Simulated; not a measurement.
**Li interstitial in YbNi2, calculated**

Computed with a plane-wave PAW code (scalar-relativistic, PAW set soft_2): PBEsol, no spin polarisation, 420 eV cutoff, k-mesh 3×3×3.

The relaxed host crystal (no gap at this level of theory):

```cif
data_structure
_symmetry_space_group_name_H-M 'P 1'
_symmetry_Int_Tables_number 1
_cell_length_a 4.9493
_cell_length_b 4.9493
_cell_length_c 4.9493
_cell_angle_alpha 60.000
_cell_angle_beta 60.000
_cell_angle_gamma 60.000
_cell_volume 85.72
loop_
_atom_site_label
_atom_site_type_symbol
_atom_site_fract_x
_atom_site_fract_y
_atom_site_fract_z
_atom_site_occupancy
Yb1 Yb 0.75000 0.75000 0.75000 1
Yb2 Yb 0.50000 0.50000 0.50000 1
Ni1 Ni 0.12500 0.12500 0.12500 1
Ni2 Ni 0.62500 0.12500 0.12500 1
Ni3 Ni 0.12500 0.62500 0.12500 1
Ni4 Ni 0.12500 0.12500 0.62500 1
```

Supercell of 24 atoms, rows of the matrix [[-1,1,1],[-1,1,-1],[-1,-1,1]] times the cell vectors; Li interstitial at (0.300, 0.400, 0.400) in fractions of the cell above. Atoms are relaxed at the host's cell, from a start shaken by 0.05 Å near the defect.

Nearest atoms to the added Li: relaxed Ni 2.02 Å, Ni 2.02 Å, Yb 2.17 Å, Yb 2.28 Å, Ni 2.56 Å, Ni 2.58 Å, Ni 2.58 Å.

| charge | gap of the cell on the mesh (eV) |
| --- | --- |
| 0 | 0.00 |

Formation energy of the neutral defect: 3.15 eV, taking atoms from and to the elements' standard states (no corrections for gases), so it belongs to those chemical potentials alone.

Caveats: 4f shell without a U, which puts 4f levels too near the Fermi level; a metal with Cr, Mn, Fe, Co or Ni was run without spin, and may be magnetic; small supercell, so energies and levels can be off by tenths of an eV; one random start near the defect, so other minima are possible.

Wall time of the runs, where recorded: PBEsol single point (24 atoms), 7.1 s; PBEsol cell relaxation (6 atoms), 9.8 s; PBEsol relaxation (25 atoms), 5 min. They ran on 8 threads of Intel Xeon Platinum 8375C (Ice Lake). Launch command: `dft run input.yaml --threads 8 --pin off --max-ram 14336MiB --backend cpu --events-out ev --progress --plain --runs-dir out`. This isn't a like-for-like benchmark. The machines were shared with other jobs. The program was a development build.
